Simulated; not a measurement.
This guess for HfSi₂B₄ is about to be relaxed.

```yaml
crystal:
  lattice:
    - [3.13000, 0.00000, 0.00000]
    - [-1.56500, 2.71066, 0.00000]
    - [0.00000, 0.00000, 9.50000]
  atoms:
    - { symbol: Hf, position: [0.00000, 0.00000, 0.00000] }
    - { symbol: Si, position: [0.00000, 0.00000, 0.62200] }
    - { symbol: Si, position: [0.00000, 0.00000, 0.37800] }
    - { symbol: B, position: [0.66667, 0.33333, 0.18500] }
    - { symbol: B, position: [0.33333, 0.66667, 0.18500] }
    - { symbol: B, position: [0.33333, 0.66667, 0.81500] }
    - { symbol: B, position: [0.66667, 0.33333, 0.81500] }
```

Theory: DFT PBE, scalar-relativistic, plane waves, PAW. Cutoff 420 eV, Gaussian smearing, Γ-centred meshes. Cell and atoms relax first on a coarse mesh, the cell is then made exact in the group found at 0.06 to 0.08 Å, and last on a converged mesh; the steps can't lower the symmetry of their start. No spin polarisation.

A guess keeps its type if space group and coordination stay and the shape of the cell changes little (axis ratios within about 15 %, angles within 6°); the volume may change.

Question: Does it keep its structure type, or change into something else?

Answer: It keeps its type. The symmetry stays P6/mmm (No. 191). The volume per atom shrinks by 3.4 %, from 11.5 to 11.1 Å³. The shortest distance goes from 1.81 Å (B–B) to 1.76 Å (B–B). The ratio c/a of the conventional cell changes by a factor of 1.05. Counting neighbours within 15 % of an atom's shortest distance, the start has B 3, Hf 12, Si 7 and the end B 3, Hf 12, Si 7.

The last run used a 12×12×4 mesh (in the run's order of axes) for its 7-atom cell and Gaussian smearing of 0.10 eV. Spin–orbit coupling, which can matter for Hf, is left out. A structure relaxed within its symmetry needn't be a true minimum.

Timing: of two of the runs behind this (PBE cell relaxation; inputs of 7 atoms), the shorter took 19 s of wall time and the longer 37 s, on one thread of Intel Xeon Platinum 8259CL (Skylake/Cascade Lake). Launch command: `dft run input.yaml --threads 1 --pin off --max-ram 2560MiB --backend cpu --events-out ev --progress --plain --runs-dir out`. The hosts were shared, and the program was a development build.
